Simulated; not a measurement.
Level of theory: DFT PBE, scalar-relativistic, plane waves, PAW. Cutoff 420 eV, Γ-centred meshes of about 0.25 Å⁻¹ or finer for metals and 0.3 Å⁻¹ for insulators (2π included), Gaussian smearing. No spin polarisation.

All energies are static (0 K, no zero-point motion).

Two relaxed structures of Hf2Zr5B:

1.

```yaml
crystal:
  lattice:
    - [3.20268, 0.00000, 0.00000]
    - [-1.60134, 2.77360, 0.00000]
    - [0.00000, 0.00000, 37.28288]
  atoms:
    - { symbol: Zr, position: [0.00000, 0.00000, 0.81530] }
    - { symbol: Zr, position: [0.33333, 0.66667, 0.74518] }
    - { symbol: Zr, position: [0.33333, 0.66667, 0.60513] }
    - { symbol: Zr, position: [0.66667, 0.33333, 0.53540] }
    - { symbol: Zr, position: [0.00000, 0.00000, 0.67479] }
    - { symbol: Zr, position: [0.66667, 0.33333, 0.39487] }
    - { symbol: Zr, position: [0.33333, 0.66667, 0.46460] }
    - { symbol: Zr, position: [0.00000, 0.00000, 0.32521] }
    - { symbol: Zr, position: [0.00000, 0.00000, 0.18470] }
    - { symbol: Zr, position: [0.66667, 0.33333, 0.25482] }
    - { symbol: Hf, position: [0.00000, 0.00000, 0.95430] }
    - { symbol: Hf, position: [0.00000, 0.00000, 0.04571] }
    - { symbol: Hf, position: [0.66667, 0.33333, 0.11662] }
    - { symbol: Hf, position: [0.33333, 0.66667, 0.88338] }
    - { symbol: B, position: [0.33333, 0.66667, 0.00020] }
    - { symbol: B, position: [0.66667, 0.33333, 0.99980] }
```

2.

```yaml
crystal:
  lattice:
    - [3.29367, 0.00000, 0.00000]
    - [-1.64683, 2.85240, 0.00000]
    - [0.00000, 0.00000, 18.23519]
  atoms:
    - { symbol: Zr, position: [0.66667, 0.33333, 0.22160] }
    - { symbol: Zr, position: [0.33333, 0.66667, 0.35962] }
    - { symbol: Zr, position: [0.33333, 0.66667, 0.77840] }
    - { symbol: Zr, position: [0.66667, 0.33333, 0.64038] }
    - { symbol: Zr, position: [0.00000, 0.00000, 0.50000] }
    - { symbol: Hf, position: [0.66667, 0.33333, 0.92676] }
    - { symbol: Hf, position: [0.33333, 0.66667, 0.07324] }
    - { symbol: B, position: [0.00000, 0.00000, 0.00000] }
```

Task: Which is lower in energy, and by how much?

Result: Cell 1 is lower, by 106 meV/atom. Cell 1 has space group P-3m1 (No. 164), 20.7 Å³/atom and no gap on its mesh; cell 2 has space group P-3m1 (No. 164), 21.4 Å³/atom and no gap. Cell 1 holds B–B nets (shortest 1.85 Å); in cell 2 the shortest B–B distance is 3.29 Å. The denser one is the lower, and pressure would at first widen the difference. In cell 1, Zr on its first site has 3 Hf at 3.14 Å and 9 Zr at 3.20 Å; Hf on its first site is surrounded by 6 B at 2.51–2.52 Å and 10 Hf at 3.20–3.41 Å; B has 3 B at 1.85 Å and 6 Hf at 2.51–2.52 Å; 5 more sites not described. In cell 2, Zr on a site of symmetry 3m has 9 Zr at 3.15–3.29 Å and 3 Hf at 3.31 Å; Hf is surrounded by 3 B at 2.32 Å, 9 Hf at 3.28–3.29 Å and 3 Zr at 3.31 Å; B has 6 Hf at 2.32 Å; 2 more sites not described. Both come from trial cells of a structure search.

Spin–orbit coupling, which can matter for Hf, is left out. Trial moments fell under 0.15 μB along the way in P-3m1; another start might hold them. With atoms moved at random, cell 1 came back. Cell 2 had no clear such test and can be a saddle point.

Wall times, where recorded: PBE single point (2 runs, 8 to 16 atoms), 9.4 to 47 s each on one thread; PBE cell relaxation (2 runs, 8 to 16 atoms), 53 s to 2.2 min each on one thread; PBE phonon run, 27 min on 3 threads. They ran on Intel Xeon 6975P-C (Granite Rapids). Launch command of the longest: `dft run input.yaml --threads 3 --pin off --max-ram 7680MiB --backend cpu --events-out ev --progress --plain --runs-dir out`. Each time covers all that its run computed. The hosts were shared, so the times are rough. The program was a development build.
